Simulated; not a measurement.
## Eigenvalues along a path: TiRu

```yaml
crystal:
  lattice:
    - [3.02088, 0.00000, 0.00000]
    - [0.00000, 3.02088, 0.00000]
    - [0.00000, 0.00000, 3.02088]
  atoms:
    - { symbol: Ti, position: [0.50000, 0.50000, 0.50000] }
    - { symbol: Ru, position: [0.00000, 0.00000, 0.00000] }
```

The cell comes from a relaxation on PAW files under the same functional, begun from a database entry that needn't be the ground state.

All numbers are LDA results (scalar-relativistic) from the program, with a Γ-centred 13×13×13 k mesh, Fermi–Dirac smearing of 0.05 eV, no spin polarisation. Methods: LAPW: all electrons, basis error target 0.5 meV/atom.

Path points, in fractions of the reciprocal vectors: Γ (0.000, 0.000, 0.000), X (0.000, 0.500, 0.000), M (0.500, 0.500, 0.000), R (0.500, 0.500, 0.500). The distance column jumps between branches of the path. Levels in eV from the Fermi level; bands 17 to 25, counted from the lowest band of the run. The gap is zero, the pressure 0.05 GPa.

```
# k(1/Å) point b17 b18 b19 b20 b21 b22 b23 b24 b25
0.000 Γ -7.44 -5.37 -5.37 -1.66 -1.66 -1.66 1.49 1.49 3.38
0.149 - -7.33 -5.31 -5.28 -1.68 -1.68 -1.62 1.39 1.53 3.17
0.297 - -7.00 -5.16 -5.03 -1.73 -1.73 -1.52 1.08 1.64 2.66
0.446 - -6.50 -4.91 -4.66 -1.78 -1.78 -1.35 0.63 1.79 2.04
0.594 - -5.87 -4.58 -4.21 -1.84 -1.84 -1.13 0.08 1.46 1.46
0.743 - -5.23 -4.21 -3.76 -1.88 -1.88 -0.90 -0.49 0.99 0.99
0.891 - -4.73 -3.88 -3.40 -1.89 -1.89 -0.95 -0.71 0.68 0.68
1.040 X -4.54 -3.73 -3.26 -1.90 -1.90 -1.14 -0.63 0.57 0.57
1.189 - -4.50 -3.69 -3.41 -2.00 -1.94 -1.01 -0.80 0.58 0.97
1.337 - -4.49 -3.81 -3.46 -2.26 -1.74 -1.63 -0.18 0.60 1.66
1.486 - -4.62 -4.29 -2.92 -2.58 -2.21 -1.25 0.47 0.64 2.36
1.634 - -4.81 -4.72 -2.90 -2.70 -2.12 -0.56 0.71 1.05 2.45
1.783 - -5.05 -4.98 -3.15 -3.06 -1.16 0.23 0.77 1.50 2.30
1.931 - -5.26 -5.10 -3.31 -3.29 -0.17 0.83 1.00 1.78 1.86
2.080 M -5.33 -5.15 -3.36 -3.36 0.44 0.91 1.39 1.39 1.88
2.290 - -5.21 -5.05 -3.29 -3.18 -0.50 0.33 1.25 1.71 1.73
2.500 - -5.05 -4.72 -3.08 -2.64 -1.81 -0.89 0.88 1.41 1.76
2.710 - -5.17 -4.40 -3.01 -2.76 -1.90 -1.87 0.68 1.16 1.66
2.920 - -5.78 -4.53 -4.00 -2.39 -2.08 -1.21 0.97 1.16 1.31
3.130 - -6.60 -4.92 -4.75 -2.02 -1.85 -1.23 1.12 1.52 1.85
3.341 - -7.22 -5.25 -5.21 -1.76 -1.70 -1.53 1.36 1.50 2.86
3.551 Γ -7.44 -5.37 -5.37 -1.66 -1.66 -1.66 1.49 1.49 3.38
3.808 - -7.11 -5.16 -5.16 -1.78 -1.78 -1.44 1.41 1.41 2.46
4.065 - -6.21 -4.59 -4.59 -2.16 -2.16 -1.23 1.20 1.33 1.33
4.323 - -4.99 -3.78 -3.78 -2.68 -2.68 -2.26 1.43 1.43 1.95
4.580 - -3.98 -3.24 -3.24 -3.03 -2.86 -2.86 1.44 1.44 2.15
4.837 - -4.04 -3.51 -3.51 -2.27 -2.20 -2.20 1.08 1.08 2.51
5.095 - -3.87 -3.63 -3.63 -1.76 -1.76 -1.70 0.70 0.70 2.85
5.352 R -3.66 -3.66 -3.66 -1.60 -1.60 -1.60 0.53 0.53 2.97
5.562 - -3.82 -3.65 -3.65 -1.84 -1.78 -1.43 0.59 0.69 2.85
5.772 - -4.09 -3.59 -3.59 -2.33 -2.21 -1.13 0.74 0.96 2.50
5.982 - -4.26 -3.55 -3.46 -2.84 -2.64 -0.98 0.94 1.07 1.91
6.192 - -4.20 -3.78 -3.25 -3.22 -2.59 -1.08 1.00 1.14 1.16
6.402 - -4.16 -3.91 -3.53 -2.84 -2.05 -1.35 0.27 0.82 1.30
6.613 - -4.44 -3.68 -3.50 -2.32 -1.70 -1.25 -0.59 0.64 1.10
6.823 X -4.54 -3.73 -3.26 -1.90 -1.90 -1.14 -0.63 0.57 0.57
8.293 R -3.66 -3.66 -3.66 -1.60 -1.60 -1.60 0.53 0.53 2.97
8.442 - -3.75 -3.65 -3.65 -1.90 -1.50 -1.50 0.53 0.64 2.90
8.590 - -4.00 -3.63 -3.63 -2.58 -1.22 -1.22 0.51 0.81 2.71
8.739 - -4.34 -3.58 -3.58 -3.36 -0.77 -0.77 0.49 0.92 2.46
8.888 - -4.71 -4.09 -3.51 -3.51 -0.20 -0.20 0.47 0.95 2.23
9.036 - -5.03 -4.66 -3.44 -3.44 0.45 0.45 0.46 0.93 2.04
9.185 - -5.25 -5.02 -3.38 -3.38 0.44 0.92 1.08 1.08 1.92
9.333 M -5.33 -5.15 -3.36 -3.36 0.44 0.91 1.39 1.39 1.88
```

Timing: the run behind this (2 atoms in its input) took 23 s of wall time on one thread of Intel Xeon Platinum 8488C (Sapphire Rapids), with a peak memory of 0.49 GiB. Launch command: `dft run input.yaml --threads 1 --pin off --max-ram 2048MiB --backend cpu --events-out ev --progress --plain --runs-dir out`. The host was shared, so the time is rough. The program was a development build.
